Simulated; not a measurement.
**What a trial cell of TlTe3 relaxes into**

Level of theory: DFT PBE, scalar-relativistic, plane waves, PAW.

TlTe3 was placed on the Cu3Au (L1_2) structure type (Pm-3m, No. 221), with Tl in place of Au, Te in place of Cu, at a guessed volume.

Input of the last, converged step (default PAW datasets):

```yaml
crystal:
  lattice:
    - [4.9984090021, 0.0, 0.0]
    - [0.0, 4.9984090021, 0.0]
    - [0.0, 0.0, 4.9984090021]
  atoms:
    - { symbol: Tl, position: [0.0, 0.0, 0.0] }
    - { symbol: Te, position: [0.0, 0.5, 0.5] }
    - { symbol: Te, position: [0.5, 0.0, 0.5] }
    - { symbol: Te, position: [0.5, 0.5, 0.0] }
basis:
  ecutwfc: 420
kpoints:
  mp_grid: { grid: [10, 10, 10] }
hamiltonian:
  xc: pbe
scf:
  occupations: { method: gaussian, width: 0.1 }
output:
  forces: true
  stress: true
  eigenvalues: true
relax:
  adjacent_minimum: "off"
  f_tol: 0.01
  max_steps: 80
  cell: { stress_tol: 0.05 }
```

Launched as:

```bash
dft run input.yaml --threads 1 --pin off --max-ram 2560MiB --backend cpu --events-out ev --progress --plain --runs-dir out
```

The run took 40 s on 1 thread of Intel(R) Xeon(R) 6975P-C (Granite Rapids), on a shared host, peak memory 0.53 GiB.

End of the output:

```
SCF converged after 6 iterations
Free energy (F): -32383.265980 eV
Harris-Foulkes:  -32383.265980 eV  (|F-HF|=1.09e-11)
Internal energy: -32383.245669 eV  (E = F + TS)
E sigma→0 (E₀):  -32383.255825 eV
Entropy (-TS):   -0.020311 eV (-5.078 meV/atom)
Fermi energy:    9.617191 eV
--- Per-component energies (eV) ---
  E_band       = -738.395912
  E_kinetic    = 871.160842
  E_local      = -4271.510643  (includes V_loc(G=0)·N_el)
  E_nonlocal   = -614.110813
  E_hartree    = 2568.519489
  E_xc         = -602.775757
  E_vxc        = -453.066293  (∫ρ·V_xc dr)
  E_paw        = -24148.112219  (= ΣΔE_a)
  E_vpaw       = -1407.907764  (= ΣTr[D̂ρ^β])
  E_aug_tail   = -0.000427  (compensation charges beyond the density's cutoff)
  E_ewald      = -6186.416141
  E_smearing   = -0.020311  (= −TS)
  E_closure    = 0.000000  (closes the sum)
  Σ components = -32383.265980   (vs F -32383.265980, Δ=0.00e0)
--- Forces (eV/Å), atoms counted from 1 ---
  atom   1  Tl     0.00000000     0.00000000     0.00000000
  atom   2  Te     0.00000000     0.00000000     0.00000000
  atom   3  Te     0.00000000     0.00000000     0.00000000
  atom   4  Te     0.00000000     0.00000000     0.00000000
  max |Σ_I F_I| component: 8.33e-30 eV/Å
--- Stress (GPa, compression-positive) ---
       -0.025005       0.000000       0.000000
        0.000000      -0.025005       0.000000
        0.000000       0.000000      -0.025005
  P = ⅓ Tr σ = -0.0250 GPa (-0.250 kbar)
--- Relaxed structure (2 steps of the walk, 2 accepted, 1 SCFs on fresh bases) ---
  F+E_penalty+E_count = -32383.26598012 eV   max|allowed force component| = 4.331e-30 eV/Å   (the final SCF, on the basis selected at the relaxed cell)
  cell:  # Å, volume = 123.6138 Å³
    - [4.981448, 0.000000, 0.0]
    - [0.0, 4.981448, 0.000000]
    - [0.000000, 0.000000, 4.981448]
  atoms:
    - { symbol: Tl, position: [0.000000, 0.000000, 0.000000] }
    - { symbol: Te, position: [0.000000, 0.5, 0.5] }
    - { symbol: Te, position: [0.5, 0.000000, 0.5] }
    - { symbol: Te, position: [0.5, 0.5, 0.000000] }
```

Absolute energies hang on the potentials; compare differences alone.

The result has space group Pm-3m (No. 221). Tl has 12 Te at 3.52 Å; Te is coordinated by 4 Tl at 3.52 Å and 8 Te at 3.52 Å.

Against the elements it lies at 0.19 eV/atom. Formation energies are uncorrected and refer to the elements' standard structures at the same level.

The k mesh leaves about 4 meV/atom of noise in metals. Spin–orbit coupling is left out.

Symmetry constrained the relaxation, so the result can be a saddle point.